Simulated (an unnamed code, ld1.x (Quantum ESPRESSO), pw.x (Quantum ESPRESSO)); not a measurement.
**Equation-of-state test of one PAW potential (Os)**

ld1.x (Quantum ESPRESSO) 7.5 input, shortened:

```
&input
   title='Os', zed=76., rel=1, dft='PW', iswitch=3,
   config='[Xe] 4f14 5d6 6s0 6p0'
 /
 &inputp
   pseudotype=3, lpaw=.true., tm=.true., lloc=-1, rcloc=1.45,
   nlcc=.true., rcore=0.95,
   which_augfun='PSQ', rmatch_augfun_nc=.true.
 /
6
5S  1  0   2.00   0.00  1.30  1.45  0.0
6S  2  0   0.00   0.00  1.30  1.45  0.0
5P  2  1   6.00   0.00  1.50  1.80  0.0
6P  3  1   0.00   0.00  1.50  1.80  0.0
5D  3  2   6.00   0.00  1.30  1.60  0.0
5D  3  2   0.00  -0.85  1.30  1.60  0.0
 &test
   configts(1)='5s2 5p6 5d6 6s0 6p0'
 /
```

Atomic tests: largest excitation error: -10.0 meV (all-electron minus pseudo) for 5s2 5p6 5d5 6s0 6p0, out of 7 test configurations; lowest eigenvalue of the overlap operator: -0.04 (p channel); it is negative, so in a basis up to 400 Ry S is not positive definite; density cutoff estimated by the generator: 233 Ry.

Crystal test: bcc Os in pw.x 7.5, no spin, 15³ k-points, Fermi–Dirac smearing 0.01 Ry, cutoffs 85/680 Ry. The lattice is a test structure that the element need not adopt, and mesh and smearing are coarse.

pw.x input:

```
&control
  calculation='scf', prefix='x', pseudo_dir='./', outdir='./tmp', tstress=.true., disk_io='low'
/
&system
  ibrav=0, nat=1, ntyp=1, ecutwfc=85, ecutrho=680, nbnd=16,
  occupations='smearing', smearing='fd', degauss=0.01
/
&electrons
  conv_thr=1e-09, mixing_beta=0.4, electron_maxstep=70
/
ATOMIC_SPECIES
Os 1.0 Os.UPF
CELL_PARAMETERS angstrom
  -1.52384128 1.52384128 1.52384128
  1.52384128 -1.52384128 1.52384128
  1.52384128 1.52384128 -1.52384128
ATOMIC_POSITIONS crystal
Os 0.0000 0.0000 0.0000
K_POINTS automatic
15 15 15 0 0 0
```

```bash
pw.x < Os.scf.in > Os.scf.out
```

Problem. How does the run end?

Solution. Failed (cdiaghg: S matrix not positive definite). The atomic test gives a lowest overlap eigenvalue of -0.04 in the p channel. The ghost test of this file was not conclusive. Its overlap operator is not positive definite. The log shows:

```
Message from routine setup:
     using ibrav=0 with symmetry is DISCOURAGED, use correct ibrav instead
     lattice parameter (alat)  =       4.9877  a.u.
     unit-cell volume          =      95.5159 (a.u.)^3
     number of electrons       =        16.00
     number of Kohn-Sham states=           16
     kinetic-energy cutoff     =      85.0000  Ry
     charge density cutoff     =     680.0000  Ry
     scf convergence threshold =      1.0E-09
     Exchange-correlation= SLA  PW   NOGX NOGC
     number of k points=   120  Fermi-Dirac smearing, width (Ry)=  0.0100
     iteration #  1     ecut=    85.00 Ry     beta= 0.40
     total energy              =    -813.61087477 Ry
     estimated scf accuracy    <       3.98775305 Ry
     iteration #  2     ecut=    85.00 Ry     beta= 0.40
     total energy              =    -813.73828491 Ry
     estimated scf accuracy    <       0.37859730 Ry
     iteration #  3     ecut=    85.00 Ry     beta= 0.40
     total energy              =    -813.81765109 Ry
     estimated scf accuracy    <       0.00834196 Ry
     iteration #  4     ecut=    85.00 Ry     beta= 0.40
     Error in routine cdiaghg (61):
     S matrix not positive definite
```
